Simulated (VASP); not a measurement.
# AlRu4 (P-43m) in VASP: further runs

Aim: see how the results for AlRu4 move with the level of theory and the settings. Levels: PBE, PBEsol. Tasks: relaxation of cell and atoms.

All numbers are computed with VASP 6.6.1; they aren't measurements. Logs are shortened: lines on timing, memory, paths and dates and some standing lists are left out, and cuts for length are marked.

**1. The structure**

The structure is cubic, space group P-43m (No. 215). The conventional cell has a = 4.393 Å, b = 4.393 Å, c = 4.393 Å, α = 90.00°, β = 90.00°, γ = 90.00°. Around Al (site symmetry -43m) lie 4 Ru at 1.86 Å. Around Ru (site symmetry 3m) lie 1 Al at 1.86 Å.

The cell was built by a generator and needn't be a form met in nature.

**2. Relaxation of cell and atoms, PBE**

INCAR

```
ALGO = Fast
EDIFF = 1E-6
EDIFFG = -0.02
ENCUT = 600
GGA = PE
IBRION = 2
ISIF = 3
ISMEAR = 1
LASPH = True
LCHARG = False
LREAL = False
LWAVE = False
NELM = 80
NSW = 60
PREC = Accurate
SIGMA = 0.2
```

KPOINTS

```
k-points
0
Gamma
  6 6 6
```

POSCAR

```
AlRu4
1.0
    4.3933923300      0.0000000000      0.0000000000
    0.0000000000      4.3933923300      0.0000000000
    0.0000000000      0.0000000000      4.3933923300
Al Ru
1 4
Direct
    0.0000000000      0.0000000000      0.0000000000
    0.2437810800      0.7562189200      0.7562189200
    0.7562189200      0.2437810800      0.7562189200
    0.7562189200      0.7562189200      0.2437810800
    0.2437810800      0.2437810800      0.2437810800
```

Potentials or basis: VASP PAW PBE potentials, release 64 (Al, Ru_pv).

On the command line:

```console
cat potpaw_PBE.64/Al/POTCAR potpaw_PBE.64/Ru_pv/POTCAR > POTCAR
mpirun -np 1 vasp_std > vasp.out
```

OUTCAR:

```text
EDIFF = 1E-6
   EDIFFG = -0.02
   ENCUT = 600
   GGA = PE
   IBRION = 2
   ISIF = 3
   ISMEAR = 1
   LASPH = True
   LREAL = False
   NELM = 80
   NSW = 60
   PREC = Accurate

 ion  position               nearest neighbor table
   1  0.000  0.000  0.000-   2 1.86   3 1.86   4 1.86   5 1.86
   2  0.244  0.756  0.756-   1 1.86   3 3.03   4 3.03   5 3.03   3 3.11   4 3.11   4 3.11   5 3.11
                             3 3.11   5 3.11   4 3.18   3 3.18   5 3.18
   3  0.756  0.244  0.756-   1 1.86   2 3.03   4 3.03   5 3.03   2 3.11   4 3.11   4 3.11   5 3.11
                             2 3.11   5 3.11   4 3.18   2 3.18   5 3.18
   4  0.756  0.756  0.244-   1 1.86   2 3.03   3 3.03   5 3.03   2 3.11   3 3.11   3 3.11   5 3.11
                             2 3.11   5 3.11   3 3.18   2 3.18   5 3.18
   5  0.244  0.244  0.244-   1 1.86   2 3.03   3 3.03   4 3.03   2 3.11   3 3.11   3 3.11   4 3.11
                             2 3.11   4 3.11   2 3.18   4 3.18   3 3.18

  LATTYP: Found a simple cubic cell.
 ALAT       =     4.3933923300

  Lattice vectors:

 A1 = (   4.3933923300,   0.0000000000,   0.0000000000)
 A2 = (   0.0000000000,   4.3933923300,   0.0000000000)
 A3 = (   0.0000000000,   0.0000000000,   4.3933923300)

Analysis of symmetry for initial positions (statically):
=====================================================================
 Subroutine PRICEL returns:
 Original cell was already a primitive cell.

 Routine SETGRP: Setting up the symmetry group for a
 simple cubic supercell.

 Subroutine GETGRP returns: Found 24 space group operations
 (whereof 24 operations were pure point group operations)
 out of a pool of 48 trial point group operations.

The static configuration has the point symmetry T_d .

Analysis of symmetry for dynamics (positions and initial velocities):
=====================================================================
 Subroutine PRICEL returns:
 Original cell was already a primitive cell.

 Routine SETGRP: Setting up the symmetry group for a
 simple cubic supercell.

 Subroutine GETGRP returns: Found 24 space group operations
 (whereof 24 operations were pure point group operations)
 out of a pool of 48 trial point group operations.

The dynamic configuration has the point symmetry T_d .

 Subroutine INISYM returns: Found 24 space group operations
 (whereof 24 operations are pure point group operations),
 and found     1 'primitive' translations

----------------------------------------------------------------------------------------

                                     Primitive cell

  volume of cell :      84.8008

[... 88 lines left out ...]
   NELM   =     80;   NELMIN=  2; NELMDL= -5     # of ELM steps
   EDIFF  = 0.1E-05   stopping-criterion for ELM
   LREAL  =      F    real-space projection
   EDIFFG = -.2E-01   stopping-criterion for IOM
   NSW    =     60    number of steps for IOM
   IBRION =      2    ionic relax: 0-MD 1-quasi-New 2-CG
   NFREE  =      1    steps in history (QN), initial steepest desc. (CG)
   ISIF   =      3    stress and relaxation
   ISYM   =      2    0-nonsym 1-usesym 2-fastsym
   POTIM  = 0.5000    time-step for ionic-motion
   TEBEG  =    0.0;   TEEND  =   0.0 temperature during run
   PSTRESS=    0.0 pullay stress
   NELECT =      59.0000    total number of electrons
   NUPDOWN=      -1.0000    fix difference up-down
   EMIN   =  10.00;   EMAX   =-10.00  energy-range for DOS
   EFERMI =   0.00;   METHOD = LEGACY
   ISMEAR =     1;   SIGMA  =   0.20  broadening in eV -4-tet -1-fermi 0-gaus
   EFERMI_NEDOS =   21; number of points for ismear=-14 and -15
   IALGO  =     68    algorithm
   IMIX   =      4    mixing-type and parameters
     AMIX     =   0.40;   BMIX     =  1.00
     AMIX_MAG =   1.60;   BMIX_MAG =  1.00
  volume/ion in A,a.u.               =      16.96       114.45
  Fermi-wavevector in a.u.,A,eV,Ry     =   1.450637  2.741307 28.631402  2.104349
  Thomas-Fermi vector in A             =   2.568226
   LORBIT       =      0    0 simple, 1 ext, 2 COOP (PROOUT), +10 PAW based schemes
   GGA     = PE    functional components
   LHFCALC =     F    Hartree Fock is set to
   AEXX    =    0.0000 exact exchange contribution
   IVDW    =     0    specifies the selected vdW correction
   LEPSILON=     F    determine dielectric tensor
   LRPA    =     F    only Hartree local field effects (RPA)
 conjugate gradient relaxation of ions
 non-spin polarized calculation
 RMM-DIIS sequential band-by-band and
 Methfessel and Paxton  Order N= 1 SIGMA  =   0.20
  energy-cutoff  :      600.00
  volume of cell :       84.80
 maximum number of plane-waves:      2872
 NGX is ok and might be reduce to    36
   NGX = 17   NGY = 17   NGZ = 17

--------------------------------------- Ionic step        1  -------------------------------------------

 number of electron      58.9999991 magnetization

 Free energy of the ion-electron system (eV)
  ---------------------------------------------------
  ext. energy  EPLUGINS =         0.00000000
  ---------------------------------------------------
  free energy    TOTEN  =       -24.02010389 eV

  energy without entropy =      -24.02467865  energy(sigma->0) =      -24.02162881

------------------------ aborting loop because EDIFF is reached ----------------------------------------

  FORCE on cell =-STRESS in cart. coord.  units (eV):
  Direction    XX          YY          ZZ          XY          YZ          ZX
  --------------------------------------------------------------------------------------
  -------------------------------------------------------------------------------------
  Total       16.3746930     16.3746930     16.3746930      0.0000000     -0.0000000     -0.0000000
  in kB      309.3739821    309.3739821    309.3739821      0.0000000     -0.0000000     -0.0000000
  external PRESSURE =     309.3739821 kB  Pullay stress =       0.0000000 kB
[... 1635 lines left out ...]
     34      12.5649     -0.00000
     35      12.5649     -0.00000

[... ionic steps 4 to 11 ...]

--------------------------------------- Ionic step       12  -------------------------------------------

 number of electron      58.9999978 magnetization

------------------------ aborting loop because EDIFF is reached ----------------------------------------
[... 73 lines left out ...]
--------------------------------------- Ionic step       14  -------------------------------------------

 number of electron      58.9999976 magnetization

 Free energy of the ion-electron system (eV)
  ---------------------------------------------------
  ext. energy  EPLUGINS =         0.00000000
  ---------------------------------------------------
  free energy    TOTEN  =       -35.53702435 eV

  energy without entropy =      -35.55403538  energy(sigma->0) =      -35.54269469

 E-fermi :   8.9163     XC(G=0): -12.2071

 val. band max:        8.8746862680   @ k =   0.1667   0.1667   0.1667
 cond. band min:       8.9443345124   @ k =   0.3333   0.0000   0.0000
 fundamental gap:      0.0696482444
 Fermi energy:         8.9162580192
[... 790 lines left out ...]
  FREE ENERGIE OF THE ION-ELECTRON SYSTEM (eV)
  ---------------------------------------------------
  free  energy   TOTEN  =       -35.5370243506 eV

  energy  without entropy=      -35.5540353768  energy(sigma->0) =      -35.54269469

 reached required accuracy - stopping structural energy minimisation
```

OSZICAR:

```text
N       E                     dE             d eps       ncg     rms          rms(c)
DAV:   1     0.741164191445E+03    0.74116E+03   -0.37846E+04  1408   0.191E+03
DAV:   2    -0.128196657143E+01   -0.74245E+03   -0.73105E+03  1464   0.562E+02
DAV:   3    -0.277358660120E+02   -0.26454E+02   -0.24514E+02  1789   0.990E+01
[... 228 lines left out ...]
RMM:   5    -0.355368072562E+02    0.21835E-03   -0.77976E-03  1449   0.521E-01    0.587E-02
RMM:   6    -0.355370001303E+02   -0.19287E-03   -0.29660E-03  1531   0.225E-01    0.574E-02
RMM:   7    -0.355370069491E+02   -0.68188E-05   -0.46799E-04  1442   0.110E-01    0.168E-02
RMM:   8    -0.355370227961E+02   -0.15847E-04   -0.16060E-04  1684   0.484E-02    0.127E-02
RMM:   9    -0.355370246713E+02   -0.18752E-05   -0.22874E-05  1583   0.224E-02    0.959E-03
RMM:  10    -0.355370243506E+02    0.32079E-06   -0.63836E-06  1098   0.122E-02
  14 F= -.35537024E+02 E0= -.35542695E+02  d E =-.735450E-02
```

It took 21 min on 1 thread of Intel Xeon Platinum 8259CL at 2.50GHz (Skylake/Cascade Lake), shared host; peak memory 0.25 GiB.

What came out:

```yaml
Free_energy: -35.5370 eV
Relaxed_volume: 16.55 Å³/atom
Relaxed_cell: a = 4.358 Å, b = 4.358 Å, c = 4.358 Å, α = 90.00°, β = 90.00°, γ = 90.00°
Space_group_after_relaxing_to_0.05_Å: P-43m (No. 215)
Energy_gained_by_relaxing: 2303.4 meV/atom
Ionic_steps: 14
Pressure_after_relaxing: -0.1 GPa
Largest_force_after_relaxing: 0.006 eV/Å
Band_gap_on_the_k_mesh: none (metal or under the smearing width)
```

Forces in eV/Å, atoms in the order of the input:
```
Al   0.000  0.000  0.000
Ru   0.004 -0.004 -0.004
Ru  -0.004  0.004 -0.004
Ru  -0.004 -0.004  0.004
Ru   0.004  0.004  0.004
```

The path:
```csv
step,energy change (eV),largest force (eV/Å),pressure (GPa),volume (Å³)
1,0.0000,13.4356,30.94,84.80
2,-6.0537,1.5426,-14.95,131.68
3,-8.7408,2.2949,-24.43,107.34
4,-8.7608,2.4669,-24.12,106.35
5,-6.2782,16.6834,58.61,75.92
6,-10.1392,1.9504,-20.67,98.72
7,-10.8904,0.8775,-16.03,94.02
8,-11.2060,2.3638,-1.86,86.86
9,-11.2595,0.9916,-7.86,89.23
10,-11.2640,1.2190,-6.81,88.79
11,-11.4967,0.6750,-0.36,82.42
12,-11.5096,0.2970,-1.91,83.55
13,-11.5002,0.4692,3.05,81.61
14,-11.5169,0.0064,-0.05,82.76
```

Final structure:
```
CELL_PARAMETERS angstrom
4.35786 0.00000 0.00000
0.00000 4.35786 0.00000
0.00000 0.00000 4.35786
ATOMIC_POSITIONS crystal
Al 0.00000 0.00000 0.00000
Ru 0.29972 0.70028 0.70028
Ru 0.70028 0.29972 0.70028
Ru 0.70028 0.70028 0.29972
Ru 0.29972 0.29972 0.29972
```

Levels at points of the mesh, in eV from the Fermi level:
```
           k point  band 27  band 28  band 29  band 30  band 31  band 32  band 33  band 34
(0.00, 0.00, 0.00)    -0.45     0.53     0.59     0.59     0.59     1.06     1.06     1.06
(0.50, 0.00, 0.00)    -1.13    -0.87    -0.17    -0.17     0.28     0.39     1.19     1.19
(0.50, 0.50, 0.00)    -0.98    -0.98    -0.76    -0.76     0.17     1.07     1.72     1.73
(0.50, 0.50, 0.50)    -1.25    -1.25     0.64     0.64     0.92     0.92     1.13     1.13
```

**3. Relaxation of cell and atoms, PBEsol**

INCAR

```
ALGO = Normal ; EDIFF = 1E-6
EDIFFG = -0.01 ; ENCUT = 600
GGA = PS ; IBRION = 2
ISIF = 3 ; ISMEAR = 1
LASPH = True ; LCHARG = False
LREAL = False ; LWAVE = False
NELM = 60 ; NSW = 60
PREC = Accurate ; SIGMA = 0.2
```

KPOINTS is that of step 2.

POSCAR is that of step 2.

Potentials or basis: VASP PAW PBE potentials, release 64 (Al, Ru_pv).

On the command line:

```console
cat potpaw_PBE.64/Al/POTCAR potpaw_PBE.64/Ru_pv/POTCAR > POTCAR
mpirun -np 1 vasp_std > vasp.out
```

OUTCAR:

```text
EDIFF = 1E-6
   EDIFFG = -0.01
   ENCUT = 600
   GGA = PS
   IBRION = 2
   ISIF = 3
   ISMEAR = 1
   LASPH = True
   LREAL = False
   NELM = 60
   NSW = 60
   PREC = Accurate

 ion  position               nearest neighbor table
   1  0.000  0.000  0.000-   2 1.86   3 1.86   4 1.86   5 1.86
   2  0.244  0.756  0.756-   1 1.86   3 3.03   4 3.03   5 3.03   3 3.11   4 3.11   4 3.11   5 3.11
                             3 3.11   5 3.11   4 3.18   3 3.18   5 3.18
   3  0.756  0.244  0.756-   1 1.86   2 3.03   4 3.03   5 3.03   2 3.11   4 3.11   4 3.11   5 3.11
                             2 3.11   5 3.11   4 3.18   2 3.18   5 3.18
   4  0.756  0.756  0.244-   1 1.86   2 3.03   3 3.03   5 3.03   2 3.11   3 3.11   3 3.11   5 3.11
                             2 3.11   5 3.11   3 3.18   2 3.18   5 3.18
   5  0.244  0.244  0.244-   1 1.86   2 3.03   3 3.03   4 3.03   2 3.11   3 3.11   3 3.11   4 3.11
                             2 3.11   4 3.11   2 3.18   4 3.18   3 3.18

  LATTYP: Found a simple cubic cell.
 ALAT       =     4.3933923300

  Lattice vectors:

 A1 = (   4.3933923300,   0.0000000000,   0.0000000000)
 A2 = (   0.0000000000,   4.3933923300,   0.0000000000)
 A3 = (   0.0000000000,   0.0000000000,   4.3933923300)

Analysis of symmetry for initial positions (statically):
=====================================================================
 Subroutine PRICEL returns:
 Original cell was already a primitive cell.

 Routine SETGRP: Setting up the symmetry group for a
 simple cubic supercell.

 Subroutine GETGRP returns: Found 24 space group operations
 (whereof 24 operations were pure point group operations)
 out of a pool of 48 trial point group operations.

The static configuration has the point symmetry T_d .

Analysis of symmetry for dynamics (positions and initial velocities):
[... 277 lines left out ...]

 E-fermi :  11.8340     XC(G=0): -13.0971

 val. band max:       11.8197594409   @ k =   0.1667   0.1667   0.1667
 cond. band min:      11.9179982767   @ k =   0.1667   0.1667   0.0000
 fundamental gap:      0.0982388358
 Fermi energy:        11.8340361171

 k-point     1 :       0.0000    0.0000    0.0000
  band No.  band energies     occupation
      1     -36.0424      2.00000
      2     -33.2815      2.00000
      3     -33.2815      2.00000
      4     -33.2815      2.00000
      5     -32.4479      2.00000
      6     -32.4479      2.00000
[... 749 lines left out ...]
     34      14.2601     -0.00000
     35      14.4382     -0.00000

[... ionic steps 4 to 11 ...]

--------------------------------------- Ionic step       12  -------------------------------------------

 number of electron      58.9999980 magnetization

------------------------ aborting loop because EDIFF is reached ----------------------------------------
[... 73 lines left out ...]
--------------------------------------- Ionic step       14  -------------------------------------------

 number of electron      58.9999991 magnetization

 Free energy of the ion-electron system (eV)
  ---------------------------------------------------
  ext. energy  EPLUGINS =         0.00000000
  ---------------------------------------------------
  free energy    TOTEN  =       -39.07565998 eV

  energy without entropy =      -39.09108763  energy(sigma->0) =      -39.08080253

 E-fermi :   9.2862     XC(G=0): -12.5578

 val. band max:        9.2416466394   @ k =   0.1667   0.1667   0.1667
 cond. band min:       9.3200415417   @ k =   0.3333   0.0000   0.0000
 fundamental gap:      0.0783949022
 Fermi energy:         9.2862485720

 k-point     1 :       0.0000    0.0000    0.0000
  band No.  band energies     occupation
      1     -34.1806      2.00000
      2     -33.5060      2.00000
      3     -33.5060      2.00000
      4     -33.5060      2.00000
      5     -33.4383      2.00000
      6     -33.4383      2.00000
[... 781 lines left out ...]
  FREE ENERGIE OF THE ION-ELECTRON SYSTEM (eV)
  ---------------------------------------------------
  free  energy   TOTEN  =       -39.0756599775 eV

  energy  without entropy=      -39.0910876289  energy(sigma->0) =      -39.08080253

 reached required accuracy - stopping structural energy minimisation
```

OSZICAR:

```text
N       E                     dE             d eps       ncg     rms          rms(c)
DAV:   1     0.737614449515E+03    0.73761E+03   -0.37765E+04  1408   0.191E+03
DAV:   2    -0.466559820292E+01   -0.74228E+03   -0.73084E+03  1464   0.562E+02
DAV:   3    -0.314280647058E+02   -0.26762E+02   -0.24794E+02  1773   0.992E+01
[... 156 lines left out ...]
DAV:   3    -0.390742818751E+02    0.31038E-02   -0.51708E-02  1504   0.124E+00    0.436E-01
DAV:   4    -0.390751143623E+02   -0.83249E-03   -0.74601E-03  1584   0.441E-01    0.172E-01
DAV:   5    -0.390756103169E+02   -0.49595E-03   -0.93982E-04  1500   0.217E-01    0.521E-02
DAV:   6    -0.390756604841E+02   -0.50167E-04   -0.19096E-04  1507   0.779E-02    0.193E-02
DAV:   7    -0.390756599501E+02    0.53407E-06   -0.41106E-05  1328   0.237E-02    0.841E-03
DAV:   8    -0.390756599775E+02   -0.27442E-07   -0.66432E-06  1336   0.147E-02
  14 F= -.39075660E+02 E0= -.39080803E+02  d E =-.102174E-01
```

Wall time 15 min (1 thread of Intel Xeon Platinum 8259CL at 2.50GHz (Skylake/Cascade Lake), shared host); peak memory 0.25 GiB.

Results:

```
Free energy                            : -39.0757 eV
Relaxed volume                         : 15.97 Å³/atom
Relaxed cell                           : a = 4.306 Å, b = 4.306 Å, c = 4.306 Å, α = 90.00°, β = 90.00°, γ = 90.00°
Space group after relaxing (to 0.05 Å) : P-43m (No. 215)
Energy gained by relaxing              : 2356.3 meV/atom
Ionic steps                            : 14
Pressure after relaxing                : 0.0 GPa
Largest force after relaxing           : 0.008 eV/Å
Band gap on the k mesh                 : none (metal or under the smearing width)
```

Forces on the atoms (eV/Å):
```
Al   0.000  0.000  0.000
Ru   0.005 -0.005 -0.005
Ru  -0.005  0.005 -0.005
Ru  -0.005 -0.005  0.005
Ru   0.005  0.005  0.005
```

The path:
```tsv
step	energy change (eV)	largest force (eV/Å)	pressure (GPa)	volume (Å³)
1	0.0000	13.2614	25.10	84.80
2	-6.4468	2.4093	-16.24	121.77
3	-8.7586	2.4028	-27.73	104.24
4	0.9968	32.4389	121.32	69.90
5	-9.7413	2.2659	-25.42	98.69
6	-10.5891	1.4429	-21.90	94.54
7	-11.0597	4.5965	4.46	82.85
8	-11.3516	0.7898	-12.12	88.33
9	-11.3900	1.4454	-9.27	87.13
10	-11.3920	1.6341	-8.42	86.80
11	-11.7397	0.9872	0.14	79.10
12	-11.7715	0.3584	-2.43	80.71
13	-11.7526	0.6415	4.48	78.38
14	-11.7817	0.0083	0.02	79.83
```

Final structure:
```
Al Ru
1.0
     4.30574    0.00000    0.00000
     0.00000    4.30574    0.00000
     0.00000    0.00000    4.30574
Al Ru
1 4
Direct
  0.00000 0.00000 0.00000
  0.29961 0.70039 0.70039
  0.70039 0.29961 0.70039
  0.70039 0.70039 0.29961
  0.29961 0.29961 0.29961
```

Caveat: the PAW data sets were made with another functional, which shifts forces and pressure a little.

**4. For comparison**

An earlier run on the cell as given: functional PBE; potentials or basis VASP PAW PBE potentials, release 64 (Al, Ru_pv); cutoff 520 eV; k mesh 6 × 6 × 6; occupations fermi-dirac, width 0.05 eV; no spin polarisation.

- Pressure: 31.1 GPa
- Largest force: 13.445 eV/Å
- Band gap on the k mesh: none (metal or under the smearing width)

**5. Overview**

| task | level | cell | cutoff (eV) | smearing | gap on the mesh (eV) | pressure (GPa) | relaxed volume (Å³/atom) | largest force (eV/Å) |
| --- | --- | --- | --- | --- | --- | --- | --- | --- |
| relaxation of cell and atoms | PBE | relaxed | 600 | methfessel-paxton 0.2 eV | none | -0.1 | 16.55 | 0.01 |
| relaxation of cell and atoms | PBEsol | relaxed | 600 | methfessel-paxton 0.2 eV | none | 0.0 | 15.97 | 0.01 |
| single point | PBE | as given | 520 | fermi-dirac 0.05 eV | none | 31.1 | - | 13.44 |

Alike in all rows: potentials or basis VASP PAW PBE potentials, release 64 (Al, Ru_pv); no spin polarisation; k mesh 6 × 6 × 6.

Caveats: the PAW data sets were made with another functional, which shifts forces and pressure a little (some runs); the pressure on the cell as given is tens of GPa (some runs); forces of over 1 eV/Å show positions far from the minimum, so gaps and moduli don't describe the material at rest (some runs).

Total energies depend on the potentials used, so only differences within one code and one set of settings carry meaning.
